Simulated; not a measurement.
Level of theory: DFT PBE, scalar-relativistic, plane waves, PAW. All cells share a 420 eV cutoff and Γ-centred k meshes spaced at most about 0.3 Å⁻¹ (about 0.25 or finer for metals, 2π included). No spin polarisation.

All energies are static (0 K, no zero-point motion).

Two forms of SrB were relaxed alike.

1.

```cif
data_structure
_symmetry_space_group_name_H-M 'Cmcm'
_symmetry_Int_Tables_number 63
_cell_length_a 3.9544
_cell_length_b 14.8653
_cell_length_c 3.2535
_cell_angle_alpha 90.000
_cell_angle_beta 90.000
_cell_angle_gamma 90.000
_cell_volume 191.25
loop_
_atom_site_label
_atom_site_type_symbol
_atom_site_symmetry_multiplicity
_atom_site_Wyckoff_symbol
_atom_site_fract_x
_atom_site_fract_y
_atom_site_fract_z
_atom_site_occupancy
Sr1 Sr 4 c 0.50000 0.37531 0.75000 1
B1 B 4 c 0.50000 0.01029 0.75000 1
```

2.

```cif
data_structure
_symmetry_space_group_name_H-M 'P2_13'
_symmetry_Int_Tables_number 198
_cell_length_a 5.7022
_cell_length_b 5.7022
_cell_length_c 5.7022
_cell_angle_alpha 90.000
_cell_angle_beta 90.000
_cell_angle_gamma 90.000
_cell_volume 185.41
loop_
_atom_site_label
_atom_site_type_symbol
_atom_site_symmetry_multiplicity
_atom_site_Wyckoff_symbol
_atom_site_fract_x
_atom_site_fract_y
_atom_site_fract_z
_atom_site_occupancy
Sr1 Sr 4 a 0.19695 0.19695 0.19695 1
B1 B 4 a 0.82138 0.82138 0.82138 1
```

Problem. Which would you expect to be lower, and how large is the difference?

Solution. Cell 1 is lower, by 1.13 eV/atom. Cell 1 has space group Cmcm (No. 63), 23.9 Å³/atom and no gap on its mesh; cell 2 has space group P2_13 (No. 198), 23.2 Å³/atom and no gap. Counting B atoms around Sr (those within 1.25 times the shortest such distance or 1.15 times the sum of covalent radii, 1.27 where that leaves under three; a plus sign parts nearer from farther groups), cell 1 has Sr 2+4 and cell 2 has Sr 6. Cell 1 holds B–B chains (shortest 1.66 Å); in cell 2 the shortest B–B distance is 3.60 Å. The lower one is the more open, so pressure narrows the difference. In cell 1, around Sr lie 2 B at 2.82 Å, 4 B at 3.07 Å and 2 Sr at 3.25 Å; B is surrounded by 2 B at 1.66 Å, 2 Sr at 2.82 Å and 4 Sr at 3.07 Å. In cell 2, around Sr lie 3 B at 2.84 Å, 3 B at 3.04 Å, 6 Sr at 3.68 Å and 1 B at 3.71 Å; B is surrounded by 3 Sr at 2.84 Å, 3 Sr at 3.04 Å, 6 B at 3.60 Å and 1 Sr at 3.71 Å. Both come from invented guesses.

Cells relaxed within their symmetry can be saddle points.
